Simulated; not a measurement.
An ordered 4-atom cell of SrHfN₂ on the wurtzite lattice (P3m1) (r2SCAN geometry), in the program:

```
Sr Hf N
1.0
     3.68264    0.00000    0.00000
    -1.84132    3.18926    0.00000
     0.00000    0.00000    6.21177
Sr Hf N
1 1 2
Direct
  0.33333 0.66667 0.98783
  0.66667 0.33333 0.51303
  0.33333 0.66667 0.42932
  0.66667 0.33333 0.81982
```

G0W0@PBE with 274 empty bands, a screening cutoff of 140 eV and a 6×6×2 mesh (PAW, contour deformation) gives 2.147 eV over the mesh points, from a PBE gap of 1.562 eV; it sums over 297 bands with 287 plane waves in the screening and a wave cutoff of 420 eV. The G0W0 figures hold for the stated bands, cutoff and mesh and aren't extrapolated. No spin polarisation and no zero-point or thermal motion; the cell was built from a prototype and may be hypothetical.

Problem. Estimate the gap with starting point HSE06.

Solution. 2.565 eV (+0.418 eV), from a Kohn-Sham gap of 2.457 eV.

Problem. Estimate the gap with empty bands 504, screening cutoff 210 eV.

Solution. 2.233 eV (+0.086 eV), from a Kohn-Sham gap of 1.562 eV.

Spin-orbit coupling is left out, which matters wherever the heavy atoms make up the band edges.

Timing: 3 timed runs behind this (inputs of 4 atoms) took 6 to 26 min of wall time each, on 2 threads of Arm Neoverse V2. Launch command: `dft run input.yaml --threads 2 --pin off --max-ram 3686MiB --backend cpu --events-out ev --progress --plain --runs-dir out`. The hosts were shared with other jobs. The program was a development build.
